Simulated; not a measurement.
A plane-wave DFT run (scalar-relativistic PAW potentials unless the input names others): input and command.

```yaml
crystal:
  lattice:
    - [6.42147826, 0.0, 0.0]
    - [0.0, 6.42147826, 0.0]
    - [0.0, 0.0, 6.42147826]
  atoms:
    - { symbol: Mg, position: [0.0, 0.0, 0.0] }
    - { symbol: Se, position: [0.5, 0.5, 0.5] }
basis:
  ecutwfc: 420
kpoints:
  mp_grid: { grid: [12, 12, 12] }
hamiltonian:
  xc: lda
scf:
  occupations: { method: fermi_dirac, width: 0.15 }
  max_iter: 60
output:
  forces: true
  eigenvalues: true
  stress: true
```

```bash
dft run input.yaml --threads 1 --pin off --max-ram 1228MiB --backend cpu --events-out ev --progress --plain --runs-dir out
```

Abridged log:
```
Basis set: ecut = 420 eV, 5185 PW (Γ)
Bands: 17, of which v1, the nominal top of the filled ones, is band 13 counted from 1 (12 counted from 0)
Symmetry: 48 space group operations
k-points: 84 of 1728
SCF iter   1: F=—  HF=-7282.830124 eV  |F-HF|=—  |Δ(HF+E_count)|=         —  Δρ=3.47e-2  dr2=1.81e1  ethr=1.77e-3  ⟨swp⟩=5.9  Hψ=7300  notcnv=0
SCF iter   2: F=—  HF=-7281.926473 eV  |F-HF|=—  |Δ(HF+E_count)|=   9.04e-1  Δρ=2.69e-2  dr2=6.27e0  ethr=1.77e-3  ⟨swp⟩=4.1  Hψ=4151  notcnv=0
SCF iter   3: F=—  HF=-7280.449255 eV  |F-HF|=—  |Δ(HF+E_count)|=    1.48e0  Δρ=1.15e-2  dr2=1.49e0  ethr=1.77e-3  ⟨swp⟩=2.8  Hψ=3493  notcnv=0
SCF iter   4: F=—  HF=-7280.156470 eV  |F-HF|=—  |Δ(HF+E_count)|=   2.93e-1  Δρ=4.41e-3  dr2=2.23e-1  ethr=1.77e-3  ⟨swp⟩=2.7  Hψ=2453  notcnv=0
SCF iter   5: F=—  HF=-7280.183481 eV  |F-HF|=—  |Δ(HF+E_count)|=   2.70e-2  Δρ=7.30e-3  dr2=8.34e-1  ethr=8.57e-4  ⟨swp⟩=1.9  Hψ=1874  notcnv=0  recentre
SCF iter   6: F=—  HF=-7280.141109 eV  |F-HF|=—  |Δ(HF+E_count)|=   4.24e-2  Δρ=2.21e-3  dr2=7.55e-2  ethr=8.57e-4  ⟨swp⟩=1.0  Hψ=1884  notcnv=0
SCF iter   7: F=—  HF=-7280.137698 eV  |F-HF|=—  |Δ(HF+E_count)|=   3.41e-3  Δρ=1.09e-3  dr2=2.00e-2  ethr=2.90e-4  ⟨swp⟩=1.0  Hψ=1524  notcnv=0
SCF iter   8: F=—  HF=-7280.136522 eV  |F-HF|=—  |Δ(HF+E_count)|=   1.18e-3  Δρ=4.54e-4  dr2=3.44e-3  ethr=7.70e-5  ⟨swp⟩=1.0  Hψ=1452  notcnv=0
SCF iter   9: F=—  HF=-7280.136466 eV  |F-HF|=—  |Δ(HF+E_count)|=   5.57e-5  Δρ=4.15e-4  dr2=2.76e-3  ethr=1.32e-5  ⟨swp⟩=1.0  Hψ=1452  notcnv=0
SCF iter  10: F=—  HF=-7280.136294 eV  |F-HF|=—  |Δ(HF+E_count)|=   1.72e-4  Δρ=1.31e-4  dr2=2.67e-4  ethr=1.06e-5  ⟨swp⟩=1.0  Hψ=1428  notcnv=0
SCF iter  11: F=—  HF=-7280.136278 eV  |F-HF|=—  |Δ(HF+E_count)|=   1.63e-5  Δρ=2.31e-5  dr2=8.46e-6  ethr=1.03e-6  ⟨swp⟩=1.0  Hψ=1428  notcnv=0
SCF iter  12: F=—  HF=-7280.136266 eV  |F-HF|=—  |Δ(HF+E_count)|=   1.18e-5  Δρ=3.20e-6  dr2=1.71e-7  ethr=3.25e-8  ⟨swp⟩=1.0  Hψ=1428  notcnv=0
SCF iter  13: F=-7280.136266 eV  HF=-7280.136266 eV  |F-HF|=1.83e-10  |Δ(HF+E_count)|=   9.36e-9  Δρ=2.43e-7  dr2=3.68e-10  ethr=3.85e-10  ⟨swp⟩=4.4  Hψ=4443  notcnv=0
SCF 1, on 17 bands, converged in 13 iterations: F = -7280.136266 eV; the run's SCF on all bands comes behind
The result of the SCF on 17 bands, without a stress, told ahead of the SCF on all bands, whose result is the run's:
SCF converged after 13 iterations
Free energy (F): -7280.136266 eV
Harris-Foulkes:  -7280.136266 eV  (|F-HF|=1.83e-10)
Internal energy: -7279.531404 eV  (E = F + TS)
E sigma→0 (E₀):  -7279.833835 eV
Entropy (-TS):   -0.604862 eV (-302.431 meV/atom)
Fermi energy:    -3.200943 eV
--- Forces (eV/Å), atoms counted from 1 ---
  atom   1  Mg     0.00000000     0.00000000     0.00000000
  atom   2  Se     0.00000000     0.00000000     0.00000000
Bands: 18, of which v1, the nominal top of the filled ones, is band 13 counted from 1 (12 counted from 0)
Initial density: handed on by an earlier stage of this run
SCF iter   1: F=—  HF=-7280.136266 eV  |F-HF|=—  |Δ(HF+E_count)|=         —  Δρ=2.09e-7  dr2=1.65e-10  ethr=5.14e-9  ⟨swp⟩=4.0  Hψ=12211  notcnv=0
SCF iter   2: F=-7280.136266 eV  HF=-7280.136266 eV  |F-HF|=1.29e-10  |Δ(HF+E_count)|=   1.27e-9  Δρ=8.59e-8  dr2=1.60e-10  ethr=1.00e-12  ⟨swp⟩=6.7  Hψ=6243  notcnv=0
SCF 2 converged in 2 iterations: F = -7280.136266 eV  dr2 = 1.60e-10
SCF converged after 15 iterations (13 of them on 17 bands)
Free energy (F): -7280.136266 eV
Harris-Foulkes:  -7280.136266 eV  (|F-HF|=1.29e-10)
Internal energy: -7279.531404 eV  (E = F + TS)
E sigma→0 (E₀):  -7279.833835 eV
Entropy (-TS):   -0.604862 eV (-302.431 meV/atom)
Fermi energy:    -3.200944 eV
--- Forces (eV/Å), atoms counted from 1 ---
  atom   1  Mg     0.00000000     0.00000000     0.00000000
  atom   2  Se     0.00000000     0.00000000     0.00000000
--- Stress (GPa, compression-positive) ---
       -0.528337       0.000000       0.000000
        0.000000      -0.528337       0.000000
        0.000000       0.000000      -0.528337
  P = ⅓ Tr σ = -0.5283 GPa (-5.283 kbar)
```

**Question.** The run was meant for a cell not far from equilibrium. What is wrong with this input?

**Answer.** The fault is a lattice typed in bohr (lattice vectors times 1.890). Setting it back cures it. The run converged all the same, with an energy at zero smearing 3.2 eV/atom above the reference's, pressure -0.53 GPa, largest force 0.000 eV/Å, no gap on the mesh, so convergence alone doesn't show that an input is right. A reference run of the cell with lattice vectors 3.3981 0.0000 0.0000; 0.0000 3.3981 0.0000; 0.0000 0.0000 3.3981 Å and the atoms in their places converged with pressure -1.40 GPa, largest force 0.000 eV/Å, no gap on the mesh.

The run took 23 s on 1 thread of Intel(R) Xeon(R) Platinum 8559C (Emerald Rapids) (shared host), peak memory 0.64 GiB.